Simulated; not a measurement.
Level of theory: DFT PBE, scalar-relativistic, plane waves, PAW. All cells share a 420 eV cutoff and Γ-centred k meshes spaced about 0.3 Å⁻¹ or finer (0.25 for metals, 2π included). No spin polarisation.

Temperature and zero-point effects are left out.

Two forms of MgZn₂TeSe₂ were relaxed alike.

A.

Space group Imm2 (No. 44). a = 4.206 Å, b = 12.762 Å, c = 5.967 Å, α = 90.00°, β = 90.00°, γ = 90.00°
| atom | site | symmetry | x | y | z |
| --- | --- | --- | --- | --- | --- |
| Mg | 2a | mm2 | 0.0000 | 0.0000 | 0.0297 |
| Zn | 4d | m.. | 0.5000 | 0.1763 | 0.4895 |
| Te | 2b | mm2 | 0.5000 | 0.0000 | 0.7286 |
| Se | 4d | m.. | 0.0000 | 0.1743 | 0.2563 |

B.

Space group Cmc2_1 (No. 36). a = 12.775 Å, b = 7.308 Å, c = 6.859 Å, α = 90.00°, β = 90.00°, γ = 90.00°
| atom | site | symmetry | x | y | z |
| --- | --- | --- | --- | --- | --- |
| Mg | 4a | m.. | 0.0000 | 0.1904 | 0.0206 |
| Zn | 8b | 1 | 0.8235 | 0.6572 | 0.9885 |
| Te | 4a | m.. | 0.0000 | 0.8152 | 0.1113 |
| Se | 8b | 1 | 0.8238 | 0.3407 | 0.1241 |

Question: Which would you expect to be lower, and how large is the difference?

Answer: B is lower, by 11 meV/atom. A has space group Imm2 (No. 44), 26.7 Å³/atom and a gap of 1.11 eV on its mesh; B has space group Cmc2_1 (No. 36), 26.7 Å³/atom and a gap of 1.61 eV. In A, around Mg lie 2 Se at 2.60 Å and 2 Te at 2.77 Å; around Zn lie 3 Se at 2.48–2.52 Å and 1 Te at 2.66 Å; Te is surrounded by 2 Zn at 2.66 Å and 2 Mg at 2.77 Å; around Se lie 3 Zn at 2.48–2.52 Å and 1 Mg at 2.60 Å. In B, around Mg lie 2 Se at 2.60 Å and 2 Te at 2.81 Å; around Zn lie 3 Se at 2.49–2.50 Å and 1 Te at 2.67 Å; Te has 2 Zn at 2.67 Å and 2 Mg at 2.81 Å; Se is surrounded by 3 Zn at 2.49–2.50 Å and 1 Mg at 2.60 Å. Both come from trial cells of a structure search, whose lowest cell (I-4m2, 26.6 Å³/atom) lies 22 meV/atom below the lower of the two.

Spin–orbit coupling, which can matter for Te, is left out. Kohn–Sham gaps at this level usually fall short of measured ones. The missing spin–orbit coupling can work the other way here. With atoms moved at random, A and B came back. Some types were kept out of the candidates beforehand, so the set may lack a known form.

Timing: 3 of the runs behind this (PBE cell relaxation; inputs of 6 to 12 atoms) took 4.3 to 5.9 min of wall time each, on one thread of Arm Neoverse V2. Launch command: `dft run input.yaml --threads 1 --pin off --max-ram 2560MiB --backend cpu --events-out ev --progress --plain --runs-dir out`. The hosts were shared, and the program was a development build.
